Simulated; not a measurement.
This Al3Cu structure is the end of a relaxation. The cell was found from a structure generator's guess, not taken from experiment.

Computed with DFT PBE, scalar-relativistic, plane waves, PAW. Cutoff 420 eV, Γ-centred mesh, Gaussian smearing, no spin polarisation.

```
CELL_PARAMETERS angstrom
-1.96420 1.96420 3.93666
1.96420 -1.96420 3.93666
1.96420 1.96420 -3.93666
ATOMIC_POSITIONS crystal
Al 0.00000 0.00000 0.00000
Al 0.75000 0.25000 0.50000
Al 0.25000 0.75000 0.50000
Cu 0.50000 0.50000 0.00000
```

Energies over the elements count from the elements' standard structures at the same level, with no fitted energy shifts.

(1) Find its symmetry and describe it.

(2) How far does it lie from the elements in energy?

(3) Is it a metal?

## Answers

(1) I4/mmm (No. 139), the TiAl3 (D0_22) type. Conventional cell: a = 3.928 Å, c = 7.873 Å. Around Al on a site of symmetry 4/mmm lie 4 Cu at 2.78 Å and 8 Al at 2.78 Å; around Al on a site of symmetry -4m2 lie 8 Al at 2.78 Å and 4 Cu at 2.78 Å; Cu is surrounded by 12 Al at 2.78 Å.

(2) −0.04 eV/atom.

(3) Yes, bands cross the Fermi level on the 16×16×16 mesh.

The last run used a 16×16×16 mesh for its 4-atom cell and Gaussian smearing of 0.10 eV. The k mesh leaves some 4 meV/atom of noise in the energy of each metallic cell. A structure relaxed within its symmetry needn't be a true minimum. Another cell of Al3Cu relaxed alike, in R-3m, lies 15 meV/atom lower, so this cell isn't the stable form at this level.

Wall-clock times with 4 atoms in the input, where recorded: PBE single point, 1.2 s; PBE cell relaxation (2 runs), 69 to 96 s each. They ran on one thread of Intel Xeon Platinum 8488C (Sapphire Rapids). Launch command: `dft run input.yaml --threads 1 --pin off --max-ram 2560MiB --backend cpu --events-out ev --progress --plain --runs-dir out`. Each time covers all that its run computed. The hosts were shared with other jobs. The program was a development build.
